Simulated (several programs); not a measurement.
**WSeTe (Janus 2H monolayer) from semi-empirical methods to plane-wave DFT**

WSeTe as a Janus 2H monolayer, relaxed with r2SCAN in the unnamed code, was computed with several methods. The sheet's in-plane cell has a = 3.434 Å, b = 3.434 Å (γ = 120.0°), and its outermost atoms lie 3.46 Å apart along the normal. W has 3 Se at 2.55 Å and 3 Te at 2.71 Å; Se has 3 W at 2.55 Å; Te has 3 W at 2.71 Å. (Calculated; spin-unpolarised; the phase may be known or hypothetical.)

```yaml
crystal:
  lattice:
    - [3.43422, 0.00000, 0.00000]
    - [-1.71711, 2.97412, 0.00000]
    - [0.00000, 0.00000, 31.46824]
  atoms:
    - { symbol: W, position: [0.33333, 0.66667, 0.28859] }
    - { symbol: Se, position: [0.66667, 0.33333, 0.33966] }
    - { symbol: Te, position: [0.66667, 0.33333, 0.22975] }
```
Two periodic directions, a and b.

Gaps and times are for a single point on this cell. Times are rough, from shared hosts (AMD EPYC 7R13 Processor; Arm Neoverse V1; NVIDIA H100 80GB HBM3), and each method has its own mesh and cell size. PM7 (MOPAC), GFN1-xTB (tblite), GFN2-xTB (tblite) treat a cluster of cells at its zone centre, which samples few k points: where these miss a band edge, the gap comes out too large for that reason alone. Gaps from k meshes are read at a limited set of points (mesh, symmetry points, PBE's band edges), so each method's own least gap may be somewhat smaller. xTB and the PM methods were fitted mostly to molecules, and can miss a solid's gap by electronvolts. Minimal bases can be far off for gaps. Times of the plane-wave ladder aren't listed, since it ran on unlike processors and cards. GLLB-SC's gap includes the derivative discontinuity. d marks a direct gap, i an indirect one (no mark: not told apart).

| method | kind | gap (eV) | atoms computed | processor time |
| --- | --- | --- | --- | --- |
| GFN1-xTB (tblite) | tight binding | 1.54 | cluster | – |
| GFN2-xTB (tblite) | tight binding | 0.77 | cluster | – |
| light PBE (260 eV and a coarse mesh) | light plane-wave | 1.32 d | 3 | 5.9 s |
| PBE+SOC | semilocal | 1.04 d | 3 | – |
| PBE/single zeta (GPAW) | small basis | 1.20 i | 3 | – |
| LDA | semilocal | 1.31 d | 3 | – |
| PBE | semilocal | 1.32 d | 3 | – |
| HSE06 | hybrid | 1.75 d | 3 | – |
| PBE0 | hybrid | 2.40 d | 3 | – |
| PM7 (MOPAC) | semi-empirical | 5.20 | cluster | – |
| r2SCAN | semilocal | 1.42 d | 3 | – |
| LC-ωPBE | hybrid | 5.44 d | 3 | – |
| r2SCANh | hybrid | 1.83 d | 3 | – |
| GLLB-SC (GPAW) | model potential | 1.81 | 3 | – |
| HSE06+SOC | hybrid | 1.40 d | 3 | – |

Against HSE06 (1.75 eV) and with closed or daggered gaps left aside, the nearest gap at the points sampled is that of GLLB-SC (GPAW) (+0.06 eV) and the farthest that of LC-ωPBE (+3.69 eV). HSE06 is only a yardstick of convenience, and nearness to it can be luck.

Only the rows marked +SOC include spin-orbit coupling.
